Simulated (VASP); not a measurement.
# Settings for BN: phonons at the zone centre

BN, F-43m (no. 216), 2 atoms in the cell. PBEsol, zone-centre phonons; PAW potentials N, B (PBE set). VASP 6.6.1.

Wanted: optical modes within 2 cm⁻¹.

Geometry: relaxed with this functional.

POSCAR:
```
BN
1.0
    0.0000000000      1.8034609035      1.8034609035
    1.8034609035      0.0000000000      1.8034609035
    1.8034609035      1.8034609035      0.0000000000
N B
1 1
Direct
    0.2500000000      0.2500000000      0.2500000000
    0.0000000000      0.0000000000      0.0000000000
```

The series start from Plane-wave cutoff (eV): 520; k mesh: 10x10x10; Precision mode: Accurate; Method: finite differences with symmetry (IBRION 6, NFREE 2, POTIM 0.015); Projectors in real space: False. Each series keeps the choices made before it, and each single choice may use up half of a tolerance.

## Plane-wave cutoff (eV)

| Plane-wave cutoff (eV) | Optical modes, largest deviation (cm⁻¹) | SCF iterations | Time (s) |
|---|---|---|---|
| 320 | 13.3 | 36 | 5.1 |
| 400 | 2.7 | 37 | 7.3 |
| 520 | 0.3 | 36 | 9.7 |
| 600 | 0.6 | 36 | 9.4 |
| 720 (reference) | 0.0 | 36 | 14 |

Chosen: 520, the loosest value from which every tighter one stays within half of the tolerance.

## k mesh

| k mesh | Optical modes, largest deviation (cm⁻¹) | SCF iterations |
|---|---|---|
| 4x4x4 | 5.7 | 36 |
| 6x6x6 | 0.6 | 36 |
| 8x8x8 | 0.1 | 36 |
| 10x10x10 | 0.0 | 36 |
| 14x14x14 (reference) | 0.0 | 36 |

Chosen: 6x6x6.

## Precision mode

| Precision mode | Optical modes, largest deviation (cm⁻¹) | SCF iterations | Time (s) |
|---|---|---|---|
| Accurate | 0.0 | 36 | 3.7 |
| Normal | 0.0 | 36 | 2.3 |
| Single | 0.5 | 36 | 3.2 |

Chosen: Accurate; Normal would be accurate enough too and is faster here.

## Method

| Method | Optical modes, largest deviation (cm⁻¹) | SCF iterations | Time (s) |
|---|---|---|---|
| finite differences with symmetry (IBRION 6, NFREE 2, POTIM 0.015) | 0.0 | 36 | 3.7 |
| one displacement (NFREE 1) | 0.1 | 24 | 2.4 |
| four displacements (NFREE 4) | 0.2 | 58 | 6.4 |
| perturbation theory (IBRION 8) | 0.0 | 34 | 5.9 |
| no symmetry (IBRION 5) | 0.0 | 93 | 9.7 |

Chosen: finite differences with symmetry (IBRION 6, NFREE 2, POTIM 0.015); one displacement (NFREE 1) would be accurate enough too and is faster here.

## Projectors in real space

| Projectors in real space | Optical modes, largest deviation (cm⁻¹) | SCF iterations | Time (s) |
|---|---|---|---|
| False | 0.0 | 36 | 3.7 |
| Auto | 0.0 | 36 | 6.1 |

Chosen: False; no other choice that stays within half of the tolerance saves 30 % of the time.

## All choices together

| Input | Optical modes, largest deviation (cm⁻¹) |
|---|---|
| program defaults, k mesh 8x8x8 (naive) | 3.4 |
| chosen settings | 0.8 |
| reference settings throughout | 0.0 |

The tolerance is met.

Values of the reference run: Optical modes: 1048, 1048, 1048 cm⁻¹.

## The input

INCAR:
```
PREC     = Accurate       # precision mode
ENCUT    = 520            # plane-wave cutoff, eV
EDIFF    = 1E-7           # SCF threshold, eV
ISMEAR   = 0              # smearing method
SIGMA    = 0.02           # smearing width, eV
LREAL    = F              # projectors in reciprocal space
LASPH    = T              # aspherical terms in the spheres
ALGO     = Normal         # electronic algorithm
NELM     = 120            # most SCF steps
LWAVE    = F              # write WAVECAR
LCHARG   = F              # write CHGCAR
GGA      = PS             # functional
IBRION   = 6              # ionic algorithm
NFREE    = 2            
POTIM    = 0.015          # step
NSW      = 1              # ionic steps
ISIF     = 2              # what is computed and relaxed
KPAR     = 2             
```

KPOINTS:
```
Automatic mesh
0
Gamma
  6 6 6
  0 0 0
```

Commands:
```
cat potpaw_PBE.64/N/POTCAR potpaw_PBE.64/B/POTCAR > POTCAR
mpirun -np 2 vasp_std > vasp.out
```

Limits: the long-range field of polar modes isn't in these frequencies, so the longitudinal modes come out as transverse ones; the cell was relaxed beforehand at a higher cutoff and on a dense mesh; whether these settings would do for relaxing it wasn't tried.

The chosen input took VASP 6.6.1 3.7 s on 2 cores (AMD EPYC 9R45 (Zen 5)), a shared host.

## An input that fails: IBRION = 8 with a meta-GGA

VASP's message: You have switched on METAGGA and linear-response routines. This combination is currently not supported. If you have selected LEPSILON=.TRUE., you can try using LCALCEPS=.TRUE. instead. In all other cases, VASP will stop. SOOO ….

Changes against the starting input:
```
- GGA = PS
- IBRION = 6
+ IBRION = 8
+ METAGGA = R2SCAN
```
